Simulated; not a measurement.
Calculated coordination and ⁴⁷Ti quadrupole coupling for Ti₅Si₃

Cell: an entry of the Crystallography Open Database (COD), ions relaxed with PBE at fixed cell.

Space group P6_3/mcm (No. 193); a = 7.4650, c = 5.1620 Å, γ = 120.00°.

```
site  Wyckoff  site symmetry       x       y       z
 Ti1       4d            3.2  0.3333  0.6667  0.0000
 Ti5       6g            m2m  0.2507  0.0000  0.2500
  Si       6g            m2m  0.6083  0.0000  0.2500
```

One atom of each set is listed.

Level of theory: DFT, PBEsol, plane waves and PAW, scalar-relativistic, 420 eV cutoff, Γ-centred 6×6×7 k-points, Fermi–Dirac smearing 0.05 eV.

Q(⁴⁷Ti) = 302.0 mb.

(1) Rank these Ti sites by |C_Q|, smallest first.
A. Ti1: 8 Ti at 2.58–3.13 Å, 6 Si at 2.64 Å
B. Ti5: 5 Si at 2.57–2.79 Å, 10 Ti at 3.13–3.24 Å

## Answers

(1) A (8.89 MHz, η = 0.00), B (27.0 MHz, η = 0.23).

An axis of threefold or higher order runs through Ti1, so V_zz lies along it and η is zero.

At this cell the principal stresses reach 6 GPa in size with PBEsol, which can matter for small gradients. With no gap above 0.1 eV, as in a metal, the gradients converge slowly in k; expect changes of a tenth or more on a denser mesh.

The run behind this (16 atoms in its input) needed 5.7 s of wall time on 4 threads of AMD EPYC 9R45 (Zen 5), with a peak memory of 1.2 GiB. The command was `dft run input.yaml --threads 4 --pin off --max-ram 8192MiB --backend cpu --events-out ev --progress --plain --runs-dir out`. The host was shared, so the time is rough. The program was a development build.
